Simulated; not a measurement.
What a trial cell of Bi2S3 relaxes into

Method: DFT PBE, scalar-relativistic, plane waves, PAW. Cutoff 420 eV, Γ-centred k mesh, Gaussian smearing, no spin polarisation in the final step.

Bi2S3 was placed on the sites of a reported Ni3S2 cell (R32, No. 155), with Bi in place of S, S in place of Ni, at a guessed volume.

```xyz
5
Lattice="3.5242 2.0347 2.9183 -3.5242 2.0347 2.9183 0.0000 -4.0694 2.9183" Properties=species:S:1:pos:R:3 pbc="T T T"
Bi    0.0000    0.0000    2.2071
Bi    0.0000    0.0000    6.5478
S     0.8990   -1.5571    4.3775
S     0.8990    1.5571    4.3775
S    -1.7980    0.0000    4.3775
```

Cell and atoms relax at zero pressure; the relaxation can't lower the symmetry of the start. After a coarse first stage the cell is made exact in the group found at 0.06 Å.

The zero of energy is the elements' standard structures at the same level; no fitted shifts are applied.

(1) What does it relax into?

(2) What are its volume, energy, density and gap?

Results:

(1) It keeps R32 (No. 155), but not the shape of the type it started on. Conventional cell: a = 7.175 Å, c = 10.250 Å. Bi is coordinated by 3 S at 2.72 Å and 3 S at 3.05 Å; S has 2 Bi at 2.72 Å, 2 Bi at 3.05 Å and 4 S at 3.47–3.53 Å.

Space group R32:H (No. 155). a = 7.175 Å, b = 7.175 Å, c = 10.250 Å, α = 90.00°, β = 90.00°, γ = 120.00°
```tsv
atom	site	symmetry	x	y	z
Bi	6c	3.	0.3333	0.6667	0.9905
S	9e	.2	0.3333	0.3825	0.1667
```

(2) The volume per atom is 30.46 Å³, the density is 5.61 g/cm³ and the energy over the elements is -0.226 eV/atom. The gap on the 6×6×6 mesh is 0.95 eV.

The final run used a 6×6×6 mesh on its 5-atom cell and 0.02 eV smearing. Spin–orbit coupling is left out. Symmetry constrained the relaxation, so the result can be a saddle point.

Cost: 3 runs of about 2.4 core-minutes in all, on Intel Xeon Platinum 8259CL (Skylake/Cascade Lake) (shared hosts).